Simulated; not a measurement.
# RbCl (001) on Nb(100): work function and capacitance, part 2 of 5

Wanted: Δφ, ε and EOT of RbCl (001) on Nb(100).

Plane-wave DFT, PBE, built-in PAW.

So far, work function, upper face (eV): step 2 (the bare metal) 3.61.

## Step 3: Film on the metal, relaxed, 12 atoms, units 1

System of this step: 1 unit of RbCl (001) on Nb(100). The cell holds 12 atoms: 10 Nb, 1 Rb and 1 Cl. Its edges and angles: a = 4.653 Å, b = 4.653 Å, c = 28.648 Å, α = 90.0°, β = 90.0°, γ = 90.0°. Regions: metal, 10 atoms (10 Nb); film, 2 atoms (1 Rb and 1 Cl). Vacuum lies along c.

The structure is relaxed first, because levels and dipoles at a surface follow the positions of the outer atoms.

Contents of input.yaml:

```yaml
crystal:
  lattice:
    - [4.65276262, 0.0, 0.0]
    - [0.0, 4.65276262, 0.0]
    - [0.0, 0.0, 28.6480437604]
  atoms:
    - { symbol: Nb, position: [0.0, 0.0, 0.3141575765] }
    - { symbol: Nb, position: [0.5, 0.5, 0.3141575765] }
    - { symbol: Nb, position: [0.0, 0.5, 0.3718931397] }
    - { symbol: Nb, position: [0.5, 0.0, 0.3718931397] }
    - { symbol: Nb, position: [0.0, 0.0, 0.4296287029] }
    - { symbol: Nb, position: [0.5, 0.5, 0.4296287029] }
    - { symbol: Nb, position: [0.0, 0.5, 0.487364266] }
    - { symbol: Nb, position: [0.5, 0.0, 0.487364266] }
    - { symbol: Nb, position: [0.0, 0.0, 0.5450998292] }
    - { symbol: Nb, position: [0.5, 0.5, 0.5450998292] }
    - { symbol: Rb, position: [0.0, 0.0, 0.6858424235] }
    - { symbol: Cl, position: [0.5, 0.5, 0.6858424235] }
kpoints:
  mp_grid: { grid: [8, 8, 1] }
hamiltonian:
  xc: pbe
scf:
  occupations: { method: fermi_dirac, width: 0.1 }
  convergence: { dr2_threshold: 1.0e-09 }
efield:
  axis: 3
  dipole_correction: true
  ramp_position: 0.97
  ramp_width: 0.06
relax:
  f_tol: 0.01
  max_steps: 90
  constraints: [{ sites: [0, 1, 2, 3] }]
output:
  write_potential: true
  write_density: true
  volumetric_format: npy
```

Launch:

```console
> dft run input.yaml --threads 4 --pin off --max-ram 12288MiB --backend cpu --events-out ev --progress --plain --runs-dir out
```

Numbers of over 12 decimals in the logs are rounded to 6 here.

Log:

```text
[...]
Crystal: 12 atoms, lattice volume = 620.179 Å³
Basis set: ecut = 420 eV, 12071 PW (Γ), exchange–correlation on 64×64×384 points (8 copies of the dense FFT grid, shifted against one another)
Bands: 88, of which v1, the nominal top of the filled ones, is band 73 counted from 1 (72 counted from 0)
Symmetry: 8 space group operations
[...]
k-points: 15 of 64
[...]
SCF iter   1: F=—  HF=-49866.952876 eV  |F-HF|=—  |Δ(HF+E_count)|=         —  Δρ=8.54e-3  dr2=6.74e0  ethr=1.77e-3  p=0.050 e·Å  D=1.45e-2 V/Å  ΔV_dip=-0.42 eV  dr2_dipole=1.09e-1  V_vac-E_F(+/−)=3.56/3.98 eV  ⟨swp⟩=9.1  Hψ=5854  notcnv=0
[...]
SCF iter  12: F=-49866.716244 eV  HF=-49866.716244 eV  |F-HF|=2.33e-10  |Δ(HF+E_count)|=   3.43e-9  Δρ=9.49e-8  dr2=2.05e-10  ethr=1.00e-12  p=0.058 e·Å  D=1.70e-2 V/Å  ΔV_dip=-0.49 eV  dr2_dipole=1.12e-11  V_vac-E_F(+/−)=3.26/3.74 eV  ⟨swp⟩=9.0  Hψ=8282  notcnv=0
SCF 1 converged in 12 iterations: F = -49866.716244 eV  dr2 = 2.05e-10
[...]
relax step   1: F+E_penalty+E_count = -49866.71624432 eV  Δ(F+E_penalty+E_count) = +0.000e0 eV  max|allowed force component| = 1.329e0 eV/Å  Δτ_max = 0.0000 Å  (12 SCF iters, accepted)
[...]
SCF iter   1: F=—  HF=-49867.215213 eV  |F-HF|=—  |Δ(HF+E_count)|=         —  Δρ=1.36e-2  dr2=1.05e1  ethr=3.10e-3  p=0.058 e·Å  D=1.70e-2 V/Å  ΔV_dip=-0.49 eV  dr2_dipole=1.85e0  V_vac-E_F(+/−)=3.33/3.82 eV  ⟨swp⟩=5.7  Hψ=3111  notcnv=0
[...]
SCF iter  11: F=-49866.853522 eV  HF=-49866.853522 eV  |F-HF|=8.37e-10  |Δ(HF+E_count)|=   5.50e-9  Δρ=1.92e-7  dr2=2.98e-10  ethr=1.00e-12  p=0.081 e·Å  D=2.36e-2 V/Å  ΔV_dip=-0.68 eV  dr2_dipole=6.19e-12  V_vac-E_F(+/−)=3.07/3.75 eV  ⟨swp⟩=9.4  Hψ=8486  notcnv=0
SCF 2 converged in 11 iterations: F = -49866.853522 eV  dr2 = 2.98e-10
relax step   2: F+E_penalty+E_count = -49866.85352216 eV  Δ(F+E_penalty+E_count) = -1.373e-1 eV  max|allowed force component| = 1.018e0 eV/Å  Δτ_max = 0.1954 Å  (11 SCF iters, accepted)
SCF iter   1: F=—  HF=-49867.205193 eV  |F-HF|=—  |Δ(HF+E_count)|=         —  Δρ=1.07e-2  dr2=7.51e0  ethr=3.10e-3  p=0.081 e·Å  D=2.36e-2 V/Å  ΔV_dip=-0.68 eV  dr2_dipole=1.45e0  V_vac-E_F(+/−)=3.06/3.74 eV  ⟨swp⟩=4.1  Hψ=2788  notcnv=0
[...]
SCF iter  11: F=-49866.967784 eV  HF=-49866.967784 eV  |F-HF|=3.20e-10  |Δ(HF+E_count)|=   4.78e-9  Δρ=1.48e-7  dr2=1.67e-10  ethr=1.00e-12  p=0.093 e·Å  D=2.72e-2 V/Å  ΔV_dip=-0.78 eV  dr2_dipole=1.51e-11  V_vac-E_F(+/−)=2.97/3.75 eV  ⟨swp⟩=9.2  Hψ=8479  notcnv=0
SCF 3 converged in 11 iterations: F = -49866.967784 eV  dr2 = 1.67e-10
relax step   3: F+E_penalty+E_count = -49866.96778434 eV  Δ(F+E_penalty+E_count) = -1.143e-1 eV  max|allowed force component| = 1.493e-1 eV/Å  Δτ_max = 0.1858 Å  (11 SCF iters, accepted)
[... from here on, the SCF cycles and remarks between the steps are left out ...]
relax step   4: F+E_penalty+E_count = -49866.99778252 eV  Δ(F+E_penalty+E_count) = -3.000e-2 eV  max|allowed force component| = 2.084e-1 eV/Å  Δτ_max = 0.1901 Å  (10 SCF iters, accepted)
relax step   5: F+E_penalty+E_count = -49867.02767908 eV  Δ(F+E_penalty+E_count) = -2.990e-2 eV  max|allowed force component| = 1.410e-1 eV/Å  Δτ_max = 0.1962 Å  (9 SCF iters, accepted)
relax step   6: F+E_penalty+E_count = -49867.05977040 eV  Δ(F+E_penalty+E_count) = -3.209e-2 eV  max|allowed force component| = 1.606e-1 eV/Å  Δτ_max = 0.1902 Å  (9 SCF iters, accepted)
relax step   7: F+E_penalty+E_count = -49867.09572735 eV  Δ(F+E_penalty+E_count) = -3.596e-2 eV  max|allowed force component| = 1.805e-1 eV/Å  Δτ_max = 0.1991 Å  (10 SCF iters, accepted)
relax step   8: F+E_penalty+E_count = -49867.12395791 eV  Δ(F+E_penalty+E_count) = -2.823e-2 eV  max|allowed force component| = 5.241e-2 eV/Å  Δτ_max = 0.1949 Å  (12 SCF iters, accepted)
relax step   9: F+E_penalty+E_count = -49867.12481208 eV  Δ(F+E_penalty+E_count) = -8.542e-4 eV  max|allowed force component| = 6.416e-2 eV/Å  Δτ_max = 0.1067 Å  (11 SCF iters, accepted)
relax step  10: F+E_penalty+E_count = -49867.12659457 eV  Δ(F+E_penalty+E_count) = -1.782e-3 eV  max|allowed force component| = 2.775e-2 eV/Å  Δτ_max = 0.0555 Å  (10 SCF iters, accepted)
SCF iter   1: F=—  HF=-49867.125973 eV  |F-HF|=—  |Δ(HF+E_count)|=         —  Δρ=2.41e-4  dr2=1.38e-3  ethr=2.55e-6  p=0.262 e·Å  D=7.64e-2 V/Å  ΔV_dip=-2.19 eV  dr2_dipole=2.11e-6  V_vac-E_F(+/−)=1.56/3.74 eV  ⟨swp⟩=2.0  Hψ=2188  notcnv=0
[...]
SCF iter   9: F=-49867.126701 eV  HF=-49867.126701 eV  |F-HF|=3.35e-10  |Δ(HF+E_count)|=  3.64e-10  Δρ=8.45e-8  dr2=7.17e-11  ethr=1.00e-12  p=0.261 e·Å  D=7.61e-2 V/Å  ΔV_dip=-2.18 eV  dr2_dipole=5.09e-13  V_vac-E_F(+/−)=1.57/3.75 eV  ⟨swp⟩=10.1  Hψ=8552  notcnv=0
SCF 11 converged in 9 iterations: F = -49867.126701 eV  dr2 = 7.17e-11
relax step  11: F+E_penalty+E_count = -49867.12670119 eV  Δ(F+E_penalty+E_count) = -1.066e-4 eV  max|allowed force component| = 5.665e-3 eV/Å  Δτ_max = 0.0064 Å  (9 SCF iters, accepted)
NSCF: frozen V_eff on 15 k-points
the search or the solves at the SCF's close seem to have found levels that the self-consistency loop had missed (the run counts 3). By its estimate they hold 1.78e-11 electrons. The energies and the density leave them out; if the run goes on with those levels, later outputs use occupations computed again with them
[...]
SCF converged after 9 iterations
Free energy (F): -49867.126701 eV
[...]
Internal energy: -49866.683142 eV  (E = F + TS)
E sigma→0 (E₀):  -49866.904922 eV
Entropy (-TS):   -0.443559 eV (-36.963 meV/atom)
Fermi energy:    4.360871 eV
Dipole field:    D = 0.076081 V/Å  (p = 0.260756 e·Å, saw-weighted, corrected)
Work function:   Φ+ = 1.5662 eV   Φ− = 3.7459 eV
[...]
--- Forces (eV/Å), atoms counted from 1 ---
  atom   1  Nb    -0.00000000     0.00000000     1.24560240
  atom   2  Nb    -0.00000000     0.00000000     1.16086531
  atom   3  Nb     0.00000000     0.00000000    -1.20234879
  atom   4  Nb    -0.00000000     0.00000000    -1.20234879
  atom   5  Nb     0.00000000     0.00000000    -0.00073001
  atom   6  Nb    -0.00000000     0.00000000    -0.00367156
  atom   7  Nb    -0.00000000     0.00000000     0.00189008
  atom   8  Nb     0.00000000     0.00000000     0.00189008
  atom   9  Nb     0.00000000     0.00000000     0.00268077
  atom  10  Nb    -0.00000000     0.00000000    -0.00566512
  atom  11  Rb    -0.00000000     0.00000000     0.00118140
  atom  12  Cl    -0.00000000     0.00000000     0.00064638
  max |Σ_I F_I| component: 7.85e-6 eV/Å
--- Band table (eV; the first three rows and the last of 15) ---
  k-point 0: bands = [... 69 lower, 4.4925, 4.4925, 4.5769, 4.5769, 4.6358, 4.7557, 4.7557, 5.1306, ... 11 higher]
  k-point 1: bands = [... 69 lower, 4.2959, 4.3606, 4.4454, 4.4473, 4.5957, 4.6939, 4.8171, 4.9267, ... 11 higher]
  k-point 2: bands = [... 69 lower, 3.8688, 3.9929, 4.0589, 4.3181, 4.6017, 4.6253, 4.7234, 4.8037, ... 11 higher]
  k-point 14: bands = [... 69 lower, 3.9661, 3.9661, 4.0098, 4.0844, 4.4345, 4.8469, 4.8469, 5.1652, ... 11 higher]
--- Relaxed structure (11 steps of the walk, 11 accepted, 0 SCFs on fresh bases) ---
  F+E_penalty+E_count = -49867.12670119 eV   max|allowed force component| = 5.665e-3 eV/Å
  atoms:
    - { symbol: Nb, position: [0.0, 0.0, 0.314158] }
    - { symbol: Nb, position: [0.500000, 0.500000, 0.314158] }
    - { symbol: Nb, position: [0.0, 0.500000, 0.3718931397] }
    - { symbol: Nb, position: [0.500000, 0.0, 0.3718931397] }
    - { symbol: Nb, position: [0, 0.0, 0.429537] }
    - { symbol: Nb, position: [0.500000, 0.500000, 0.429321] }
    - { symbol: Nb, position: [0, 0.500000, 0.489309] }
    - { symbol: Nb, position: [0.500000, 0.0, 0.489309] }
    - { symbol: Nb, position: [0, 0.0, 0.535505] }
    - { symbol: Nb, position: [0.500000, 0.500000, 0.545292] }
    - { symbol: Rb, position: [0, 0.0, 0.655561] }
    - { symbol: Cl, position: [0.500000, 0.500000, 0.641590] }
```

Run time: 4.3 min. Hardware: 4 threads of Arm Neoverse V1, shared host; peak memory 1.7 GiB; 17 min of CPU time.

The steps of the relaxation:

| step | energy less that of the first step (eV) | largest force component (eV/Å) |
| --- | --- | --- |
| 1 | 0.0000 | 1.3288 |
| 2 | -0.1373 | 1.0184 |
| 3 | -0.2515 | 0.1493 |
| 4 | -0.2815 | 0.2084 |
| 5 | -0.3114 | 0.1410 |
| 6 | -0.3435 | 0.1606 |
| 7 | -0.3795 | 0.1805 |
| 8 | -0.4077 | 0.0524 |
| 9 | -0.4086 | 0.0642 |
| 10 | -0.4104 | 0.0277 |
| 11 | -0.4105 | 0.0057 |

The run keeps the 8 symmetry operations that it works with, so distortions that break them were not tested.

The atoms that moved most (Å):

| atom | dx | dy | dz | length |
| --- | --- | --- | --- | --- |
| Cl12 | 0.000 | 0.000 | -1.268 | 1.268 |
| Rb11 | 0.000 | 0.000 | -0.868 | 0.868 |
| Nb9 | 0.000 | 0.000 | -0.275 | 0.275 |
| Nb7 | 0.000 | 0.000 | 0.056 | 0.056 |
| Nb8 | 0.000 | 0.000 | 0.056 | 0.056 |
| Nb6 | 0.000 | 0.000 | -0.009 | 0.009 |
| Nb10 | 0.000 | 0.000 | 0.006 | 0.006 |

The relaxed structure:

```cif
data_structure
_symmetry_space_group_name_H-M 'P 1'
_symmetry_Int_Tables_number 1
_cell_length_a 4.6528
_cell_length_b 4.6528
_cell_length_c 28.6480
_cell_angle_alpha 90.000
_cell_angle_beta 90.000
_cell_angle_gamma 90.000
_cell_volume 620.18
loop_
_atom_site_label
_atom_site_type_symbol
_atom_site_fract_x
_atom_site_fract_y
_atom_site_fract_z
_atom_site_occupancy
Nb1 Nb 0.00000 0.00000 0.31416 1
Nb2 Nb 0.50000 0.50000 0.31416 1
Nb3 Nb 0.00000 0.50000 0.37189 1
Nb4 Nb 0.50000 0.00000 0.37189 1
Nb5 Nb 0.00000 0.00000 0.42954 1
Nb6 Nb 0.50000 0.50000 0.42932 1
Nb7 Nb 0.00000 0.50000 0.48931 1
Nb8 Nb 0.50000 0.00000 0.48931 1
Nb9 Nb 0.00000 0.00000 0.53551 1
Nb10 Nb 0.50000 0.50000 0.54529 1
Rb11 Rb 0.00000 0.00000 0.65556 1
Cl12 Cl 0.50000 0.50000 0.64159 1
```

Numbers from this step:

```
energy at zero smearing        : -49866.9049 eV
work function, upper face      : 1.566 eV
work function, lower face      : 3.746 eV
dipole along the normal        : 0.2608 e·Å
step between the vacuum levels : -2.180 eV
```

Running mean over 1.654 and then 3.29 Å of the planar mean; the ramp of the sawtooth is left out. The electron's electrostatic potential energy less the Fermi level by z:

| z (Å) | electron's electrostatic potential energy less the Fermi level (eV) |
| --- | --- |
| 4 | 3.74 |
| 5 | 3.68 |
| 6 | 3.25 |
| 7 | 0.787 |
| 8 | -3.56 |
| 9 | -7.81 |
| 10 | -10.7 |
| 11 | -11.1 |
| 12 | -10.9 |
| 13 | -11.2 |
| 14 | -11.5 |
| 15 | -10.1 |
| 16 | -6.85 |
| 17 | -4.74 |
| 18 | -3.99 |
| 19 | -3.72 |
| 20 | -2.19 |
| 21 | 0.440 |
| 22 | 1.38 |
| 23 | 1.51 |
| 24 | 1.55 |
| 25 | 1.56 |

The relaxation took 11 steps and lowered the energy by 0.41 eV; the largest force on the free atoms ends at 0.0057 eV/Å.

The work function is now 1.57 eV, -2.04 eV from the bare metal.

## Step 4: Single point, 12 atoms, units 1, field 0.1 V/Å

A sawtooth potential applies the field, turning back in the middle of the vacuum. With the dipole correction the typed value is the field outside the slab. The induced dipole is small, so the SCF threshold is tight.

Contents of input.yaml:

```yaml
crystal:
  lattice:
    - [4.65276262, 0.0, 0.0]
    - [0.0, 4.65276262, 0.0]
    - [0.0, 0.0, 28.6480437604]
  atoms:
    - { symbol: Nb, position: [0.0, 0.0, 0.3141575765] }
    - { symbol: Nb, position: [0.5, 0.5, 0.3141575765] }
    - { symbol: Nb, position: [0.0, 0.5, 0.3718931397] }
    - { symbol: Nb, position: [0.5, 0.0, 0.3718931397] }
    - { symbol: Nb, position: [0.0, 0.0, 0.4295374462] }
    - { symbol: Nb, position: [0.5, 0.5, 0.4293208685] }
    - { symbol: Nb, position: [0.0, 0.5, 0.4893088962] }
    - { symbol: Nb, position: [0.5, 0.0, 0.4893088962] }
    - { symbol: Nb, position: [0.0, 0.0, 0.5355054184] }
    - { symbol: Nb, position: [0.5, 0.5, 0.5452918383] }
    - { symbol: Rb, position: [0.0, 0.0, 0.6555605046] }
    - { symbol: Cl, position: [0.5, 0.5, 0.6415901291] }
kpoints:
  mp_grid: { grid: [8, 8, 1] }
hamiltonian:
  xc: pbe
scf:
  occupations: { method: fermi_dirac, width: 0.1 }
  convergence: { dr2_threshold: 1.0e-10 }
efield:
  axis: 3
  dipole_correction: true
  ramp_position: 0.97
  ramp_width: 0.06
  amplitude: 0.1
output:
  write_potential: true
  write_density: true
  volumetric_format: npy
```

Log:

```text
[...]
Crystal: 12 atoms, lattice volume = 620.179 Å³
Basis set: ecut = 420 eV, 12071 PW (Γ)
Bands: 88, of which v1, the nominal top of the filled ones, is band 73 counted from 1 (72 counted from 0)
Symmetry: 8 space group operations
[...]
k-points: 15 of 64
[...]
SCF iter   1: F=—  HF=-49879.866263 eV  |F-HF|=—  |Δ(HF+E_count)|=         —  Δρ=5.47e-2  dr2=1.36e2  ethr=3.10e-3  p=0.155 e·Å  D=4.52e-2 V/Å  ΔV_dip=-1.30 eV  dr2_dipole=1.82e0  V_vac-E_F(+/−)=7.25/5.92 eV  ⟨swp⟩=9.9  Hψ=6528  notcnv=0
[...]
SCF iter  21: F=-49867.162133 eV  HF=-49867.162133 eV  |F-HF|=2.04e-10  |Δ(HF+E_count)|=  7.28e-12  Δρ=3.76e-8  dr2=3.29e-11  ethr=1.00e-12  p=0.444 e·Å  D=1.30e-1 V/Å  ΔV_dip=-3.72 eV  dr2_dipole=3.95e-13  V_vac-E_F(+/−)=2.08/3.17 eV  ⟨swp⟩=14.6  Hψ=6050  notcnv=0
SCF 1 converged in 21 iterations: F = -49867.162133 eV  dr2 = 3.29e-11
[...]
SCF converged after 21 iterations
Free energy (F): -49867.162133 eV
[...]
Internal energy: -49866.720092 eV  (E = F + TS)
E sigma→0 (E₀):  -49866.941112 eV
Entropy (-TS):   -0.442041 eV (-36.837 meV/atom)
Fermi energy:    4.360709 eV
Dipole field:    D = 0.129678 V/Å  (p = 0.444447 e·Å, saw-weighted, corrected)
Work function:   not extracted (applied field tilts the vacuum); planar V_es + V_field profile in the machine report
[...]
--- Band table (eV; the first three rows and the last of 15) ---
  k-point 0: bands = [... 69 lower, 4.4921, 4.4921, 4.5766, 4.5766, 4.6353, 4.7554, 4.7554, 5.1304, ... 11 higher]
  k-point 1: bands = [... 69 lower, 4.2885, 4.3623, 4.4469, 4.4692, 4.5886, 4.6942, 4.8169, 4.9264, ... 11 higher]
  k-point 2: bands = [... 69 lower, 3.8684, 3.9909, 4.0585, 4.3141, 4.6047, 4.6259, 4.7229, 4.8187, ... 11 higher]
  k-point 14: bands = [... 69 lower, 3.9645, 3.9645, 4.0097, 4.0827, 4.4332, 4.8450, 4.8450, 5.1652, ... 11 higher]
```

The job ended after 76 s (4 threads; peak memory 1.8 GiB).

Numbers from this step:

```
energy at zero smearing : -49866.9411 eV
dipole along the normal : 0.4444 e·Å
```

The dipole is 0.444 e·Å.

## Step 5: Single point, 12 atoms, units 1, field -0.1 V/Å

Changes to input.yaml since step 4:

```diff
@@ -30,3 +30,3 @@
   ramp_width: 0.06
-  amplitude: 0.1
+  amplitude: -0.1
 output:
```

Log:

```text
[...]
Crystal: 12 atoms, lattice volume = 620.179 Å³
Basis set: ecut = 420 eV, 12071 PW (Γ)
Bands: 88, of which v1, the nominal top of the filled ones, is band 73 counted from 1 (72 counted from 0)
Symmetry: 8 space group operations
[...]
k-points: 15 of 64
[...]
SCF iter   1: F=—  HF=-49879.919803 eV  |F-HF|=—  |Δ(HF+E_count)|=         —  Δρ=5.47e-2  dr2=1.36e2  ethr=3.10e-3  p=-0.155 e·Å  D=-4.52e-2 V/Å  ΔV_dip=1.30 eV  dr2_dipole=1.61e0  V_vac-E_F(+/−)=5.82/7.17 eV  ⟨swp⟩=9.9  Hψ=6513  notcnv=0  defer=1
[...]
SCF iter  25: F=-49867.110555 eV  HF=-49867.110555 eV  |F-HF|=2.55e-10  |Δ(HF+E_count)|=  5.24e-10  Δρ=5.73e-8  dr2=4.44e-11  ethr=1.00e-12  p=0.064 e·Å  D=1.86e-2 V/Å  ΔV_dip=-0.53 eV  dr2_dipole=2.96e-12  V_vac-E_F(+/−)=1.10/4.28 eV  ⟨swp⟩=14.3  Hψ=6788  notcnv=0
SCF 1 converged in 25 iterations: F = -49867.110555 eV  dr2 = 4.44e-11
[...]
SCF converged after 25 iterations
Free energy (F): -49867.110555 eV
[...]
Internal energy: -49866.665586 eV  (E = F + TS)
E sigma→0 (E₀):  -49866.888070 eV
Entropy (-TS):   -0.444969 eV (-37.081 meV/atom)
Fermi energy:    4.331099 eV
Dipole field:    D = 0.018620 V/Å  (p = 0.063817 e·Å, saw-weighted, corrected)
Work function:   not extracted (applied field tilts the vacuum); planar V_es + V_field profile in the machine report
[...]
--- Band table (eV; the first three rows and the last of 15) ---
  k-point 0: bands = [... 69 lower, 4.4630, 4.4644, 4.5473, 4.5473, 4.6063, 4.7260, 4.7260, 5.1008, ... 11 higher]
  k-point 1: bands = [... 69 lower, 4.2710, 4.3289, 4.3948, 4.4179, 4.5735, 4.6637, 4.7871, 4.8970, ... 11 higher]
  k-point 2: bands = [... 69 lower, 3.8393, 3.9651, 4.0294, 4.2924, 4.5684, 4.5948, 4.6938, 4.7562, ... 11 higher]
  k-point 14: bands = [... 69 lower, 3.9382, 3.9382, 3.9800, 4.0565, 4.4063, 4.8195, 4.8195, 5.1352, ... 11 higher]
```

Wall time 88 s (4 threads); peak memory 1.8 GiB; 5.7 min of CPU time.

This step gave:

```
energy at zero smearing : -49866.8881 eV
dipole along the normal : 0.06382 e·Å
```

The dipole is 0.0638 e·Å.

(Continued in part 3 of 5.)

[Logs are printed without paths, hosts, clocks, repeated set-up lines and the standing remarks that a program may print on its own settings, such as how far it seeks lower states.]

[Hosts, paths, dates, database ids (printed as entryN), source tags and the programs' standing remarks are cut or masked in the printed files.]

[Maps of the electrostatic potential energy from the program leave out the sawtooth potential of an applied field or a dipole correction, so their vacuum need not be flat; planar profiles and work functions include it.]
